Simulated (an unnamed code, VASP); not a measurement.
One calculation of ZrH2, two programs

```
CELL_PARAMETERS angstrom
2.98895 0.00000 0.00000
0.00000 2.98895 0.00000
0.00000 0.00000 3.13595
ATOMIC_POSITIONS crystal
Zr 0.50000 0.50000 0.50000
H 0.00000 0.00000 0.50000
H 0.00000 0.00000 0.00000
```

Alike in both runs: functional PBE; k mesh 16 × 16 × 14; occupations gaussian, width 0.1 eV; no spin polarisation.

The unnamed code relaxed the structure, and its values are those at the end. VASP's run is a single point on that final structure, the one shown.

```csv
,VASP,unnamed code
version,VASP 6.6.1,unnamed code
potentials or method,"VASP PAW PBE potentials, release 64 (Zr_sv, H)","scalar-relativistic, plane waves, PAW"
plane-wave cutoff (eV),520,420
valence electrons in the cell,14,14
```

```csv
,VASP,unnamed code,unnamed code less VASP
gap on the k mesh at the Fermi level (eV),none,none,-
pressure (GPa),0.0,0.0,+0.05
```

A gap of «none» marks a metal or a gap that the smearing closes. With one functional, cell and mesh, what is left measures potentials, basis and numerics.

Time and hardware:

|  | unnamed code | VASP |
| --- | --- | --- |
| wall time | 36 s | not given |
| run on | 1 thread | 1 core |
| processor | Intel Xeon Platinum 8259CL (Skylake/Cascade Lake) | AMD EPYC 7R13 (Zen 3) |
| launch command | `dft run input.yaml --threads 1 --pin off --max-ram 2048MiB --backend cpu --events-out ev --progress --plain --runs-dir out` | `mpirun -np 1 vasp_std > vasp.out` |

Each run was timed once on a host shared with other jobs, which can slow it. The unnamed code's time covers its whole relaxation, of 5 steps. The unnamed code was a development build.
